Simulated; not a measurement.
Computed with DFT PBE, scalar-relativistic, plane waves, PAW. Cutoff 420 eV, Γ-centred meshes of about 0.25 Å⁻¹ or finer for metals and 0.3 Å⁻¹ for insulators (2π included), Gaussian smearing. These runs have no spin polarisation.

A search over trial structures of Y₅F gave this relaxed cell.

```
Y F
1.0
     3.66069    0.00000    0.00000
    -1.83035    3.17025    0.00000
     0.00000    0.00000   29.44987
Y F
10 2
Direct
  0.66667 0.33333 0.74262
  0.00000 0.00000 0.64634
  0.00000 0.00000 0.83937
  0.33333 0.66667 0.45078
  0.66667 0.33333 0.54922
  0.66667 0.33333 0.93674
  0.33333 0.66667 0.06326
  0.00000 0.00000 0.16063
  0.33333 0.66667 0.25738
  0.00000 0.00000 0.35365
  0.66667 0.33333 0.02466
  0.33333 0.66667 0.97534
```

Wave vectors count in units of this cell's reciprocal vectors.

Question: Is it a true minimum?

Answer: No. The phonons on a 2×2×1 q mesh of the computed 12-atom cell go imaginary, to 66i cm⁻¹ at q = (0.00, -0.50, 0.00). (Phonon run: 12×12×1 k mesh, Gaussian smearing of 0.10 eV.) With atoms moved at random and symmetry off, it falls by 10 meV/atom into P-1 (No. 2). Conventional cell: a = 3.667 Å, b = 6.111 Å, c = 30.509 Å, α = 91.2°, β = 90.1°, γ = 90.1°. Y on its first site has 12 Y at 3.40–3.80 Å; Y on its second site has 11 Y at 3.42–3.67 Å and 1 Y at 4.06 Å; Y on its third site has 12 Y at 3.46–3.67 Å; F on its first site has 2 Y at 2.34–2.40 Å, 2 Y at 2.57–2.65 Å, 5 F at 2.75–2.98 Å, 2 F at 3.67 Å, 3 F at 4.24–4.29 Å and 5 Y at 4.33–4.41 Å; 8 more sites not described.

```
Y F
1.0
     3.66725    0.00000    0.00000
    -0.01208    6.11082    0.00000
    -0.06553   -0.63368   30.50284
Y F
20 4
Direct
  0.24573 0.56073 0.76062
  0.74621 0.05182 0.76704
  0.24838 0.22717 0.85732
  0.74832 0.72276 0.85720
  0.24568 0.18474 0.67683
  0.74382 0.68256 0.65469
  0.75055 0.42422 0.04764
  0.25047 0.92520 0.04793
  0.24945 0.57578 0.95236
  0.74953 0.07480 0.95207
  0.23996 0.64414 0.55355
  0.74575 0.11714 0.58111
  0.76004 0.35586 0.44645
  0.25425 0.88287 0.41889
  0.75431 0.81525 0.32317
  0.25618 0.31744 0.34531
  0.75427 0.43927 0.23938
  0.25379 0.94818 0.23296
  0.75162 0.77283 0.14268
  0.25168 0.27724 0.14280
  0.24498 0.62264 0.47677
  0.75372 0.99366 0.46176
  0.75502 0.37736 0.52323
  0.24628 0.00634 0.53824
```

The cell is a metal run without spin; a magnetic state may lie lower. Phonons of metals hang on the k mesh and the smearing.

Wall time of the runs, where recorded: PBE cell relaxation (2 runs, 12 to 24 atoms), 41 s to 2.4 min each on 1 to 4 threads; PBE phonon run, 10 min on 3 threads. They ran on AMD EPYC 9R45 (Zen 5). Launch command of the longest: `dft run input.yaml --threads 3 --pin off --max-ram 7680MiB --backend cpu --events-out ev --progress --plain --runs-dir out`. Each time covers all that its run computed. The hosts were shared, and the program was a development build.
